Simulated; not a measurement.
All numbers below come from DFT PBE, scalar-relativistic, plane waves, PAW. Cutoff 420 eV, Γ-centred meshes of about 0.25 Å⁻¹ or finer for metals and 0.3 Å⁻¹ for insulators (2π included), Gaussian smearing. No spin polarisation.

Temperature and zero-point effects are left out.

Two forms of LiLaCdAs2 were relaxed alike.

A. Space group I-4m2 (No. 119), tetragonal, a = 4.110 Å, c = 13.192 Å. Li is surrounded by 4 As at 2.73 Å and 4 Cd at 2.91 Å; La is surrounded by 8 As at 3.27 Å; around Cd lie 4 As at 2.73 Å and 4 Li at 2.91 Å; As is surrounded by 2 Cd at 2.73 Å, 2 Li at 2.73 Å, 1 As at 3.00 Å and 4 La at 3.27 Å.

B. Space group P4/nmm (No. 129), tetragonal, a = 4.108 Å, c = 14.128 Å. Li has 4 As at 2.64 Å, 4 Li at 2.90 Å and 4 La at 3.44 Å; La is surrounded by 1 As at 2.86 Å, 4 As at 3.10 Å and 4 Li at 3.44 Å; around Cd lie 5 As at 2.79–2.91 Å; As on its first site has 5 Cd at 2.79–2.91 Å and 1 La at 2.86 Å; As on its second site has 4 Li at 2.64 Å and 4 La at 3.10 Å.

Question: Which is lower in energy, and by how much?

Answer: A is lower, by 91 meV/atom. A has space group I-4m2 (No. 119), 22.3 Å³/atom and no gap on its mesh; B has space group P4/nmm (No. 129), 23.8 Å³/atom and no gap. Counting As atoms around Cd, La and Li (those within 1.25 times the shortest such distance or 1.15 times the sum of covalent radii), A has Li 4, La 8, Cd 4 and B has Li 4, La 5, Cd 5. The denser one is the lower, and pressure would at first widen the difference. Both come from trial cells of a structure search, whose lowest cell (P3m1, 24.3 Å³/atom) lies 112 meV/atom below the lower of the two.

Cells relaxed within their symmetry can be saddle points. Some types were kept out of the candidates beforehand, so the set may lack a known form.

Time and hardware: 3 of the runs behind this (PBE cell relaxation; inputs of 5 to 10 atoms) took 41 s to 4.6 min of wall time each, on one thread of Intel Xeon at 2.7 GHz. Launch command: `dft run input.yaml --threads 1 --pin off --max-ram 2560MiB --backend cpu --events-out ev --progress --plain --runs-dir out`. The hosts were shared with other jobs. The program was a development build.
